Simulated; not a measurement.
## What relativity does to CdAu

```yaml
crystal:
  lattice:
    - [3.38862, 0.00000, 0.00000]
    - [0.00000, 3.38862, 0.00000]
    - [0.00000, 0.00000, 3.38862]
  atoms:
    - { symbol: Cd, position: [0.50000, 0.50000, 0.50000] }
    - { symbol: Au, position: [0.00000, 0.00000, 0.00000] }
```

The cell comes from a relaxation on PAW files under the same functional, begun from a database entry that needn't be the ground state.

All-electron LAPW under PBE, with a Γ-centred 12×12×12 k mesh, Fermi–Dirac smearing of 0.05 eV, no spin polarisation. The basis error target is 0.5 meV/atom. The same cell is solved at each level of relativity (Schrödinger's equation, the scalar-relativistic one, Dirac's), and each level may then relax the cell.

The elements are taken as Au fcc, Cd hcp, each relaxed on PAW files under the same functional and computed by the same method as the compound; zero-point and thermal terms are left out. Formation energies keep the scalar-relativistic cells of compound and elements, so at the other levels neither side is at rest.

| level | P at the cell (GPa) | gap (eV) | ΔE(formation) at the fixed cells (eV/atom) | relaxed V (Å³/atom) |
| --- | --- | --- | --- | --- |
| scalar-relativistic | -0.05 | 0.00 | ? | 19.44 |
| non-relativistic | 11.08 | 0.00 | -0.126 | 21.99 |
| with spin–orbit coupling | -0.70 | 0.00 | ? | – |

Give the missing entry: row "scalar-relativistic", column "ΔE(formation) at the fixed cells (eV/atom)".

-0.181.

Give the missing entry: row "with spin–orbit coupling", column "ΔE(formation) at the fixed cells (eV/atom)".

-0.170.

Does scalar relativity shrink or swell this crystal?

It shrinks it by 11.6 % in volume against the non-relativistic cell.

How do the Löwdin populations move when relativity is switched off?

Au 6s 1.40 → 1.25, Au 5d 9.82 → 9.88 electrons an atom. The projections hold only the shells that the free atoms fill, so charge of other character is partly counted to these shells and partly left out.

Time and hardware: 5 timed runs behind this (inputs of 2 atoms) needed 44 s to 8.1 min of wall time each (median 79 s), on one thread of Arm Neoverse V1. Launch command: `dft run input.yaml --threads 1 --pin off --max-ram 2048MiB --backend cpu --events-out ev --progress --plain --runs-dir out`. The hosts were shared, and the program was a development build.
